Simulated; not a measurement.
The calculation used DFT PBE, scalar-relativistic, plane waves, PAW. All cells share a 420 eV cutoff and Γ-centred k meshes spaced about 0.3 Å⁻¹ or finer (0.25 for metals, 2π included). Collinear spin where magnetic atoms keep a moment.

All energies are static (0 K, no zero-point motion).

Compare these two cells of ReGe2S4, each relaxed at this level.

A. (ferromagnetic moments up to 0.5 μB) Space group P-3m1 (No. 164), trigonal, a = 3.411 Å, c = 18.568 Å. Around Re lie 6 S at 2.42 Å; Ge has 3 S at 2.41 Å; S on its first site has 3 Re at 2.42 Å; around S on its second site lie 3 Ge at 2.41 Å.

B. (ferromagnetic moments up to 1.1 μB) Space group Cmmm (No. 65), orthorhombic, a = 7.687 Å, b = 10.387 Å, c = 3.621 Å. Re has 6 S at 2.42–2.44 Å; around Ge lie 6 S at 2.61–2.65 Å; around S on a site of symmetry m2m lie 1 Re at 2.42 Å and 4 Ge at 2.65 Å; around S on a site of symmetry 2mm lie 2 Re at 2.44 Å and 2 Ge at 2.61 Å.

Question: Which would you expect to be lower, and how large is the difference?

Answer: B is lower, by 11 meV/atom. A has space group P-3m1 (No. 164), 26.7 Å³/atom and no gap on its mesh; B has space group Cmmm (No. 65), 20.7 Å³/atom and no gap. Both come from trial cells of a structure search.

For metals, differences of a few meV/atom aren't resolved. No dispersion correction is applied, so the spacing and binding between layers, chains or molecules are poorly described (P-3m1), and this can change margins and order among such cells. These runs have no spin–orbit coupling, which can matter for Re. Another magnetic order may lie lower. With atoms moved at random, B (by 9 meV/atom) fell into a lower structure. A had no clear such test and can be a saddle point.

Wall-clock times, where recorded: PBE cell relaxation (2 runs, 7 atoms), 3 to 5.1 min each on one thread; PBE phonon run, 7.6 min on 3 threads. They ran on Intel Xeon 6975P-C (Granite Rapids). Launch command of the longest: `dft run input.yaml --threads 3 --pin off --max-ram 7680MiB --backend cpu --events-out ev --progress --plain --runs-dir out`. The times give a sense of scale, and aren't a controlled comparison. The hosts were shared, so the times are rough. The program was a development build.
